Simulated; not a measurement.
Structure optimisation: aluminium, hcp

Method: DFT, revPBE, plane waves (420 eV) with PAW, scalar-relativistic. The PAW files were generated under PBE, with cores re-solved for the functional.

k-point mesh 13×13×7, Fermi-Dirac smearing 0.1 eV, no spin polarisation. Cell and atoms relax.

Starting structure:

```
CELL_PARAMETERS angstrom
2.86348 0.00000 0.00000
-1.43174 2.47985 0.00000
0.00000 0.00000 4.67607
ATOMIC_POSITIONS crystal
Al 0.33333 0.66667 0.25000
Al 0.66667 0.33333 0.75000
```

Task: The pressure at the start is 1.2 GPa. By how much does the volume change?

Result: From 16.60 to 16.86 Å³ per atom, 1.6 %. The final cell has a = 2.893 Å, c = 4.653 Å (c/a = 1.609).

Task: How much energy does the relaxation gain?

Result: 1.1 meV per atom.

Run time: the revPBE relaxation behind this (2 atoms in its input) needed 7.3 s on 2 threads of Arm Neoverse N1. The host was shared with other jobs. The program was a development build.
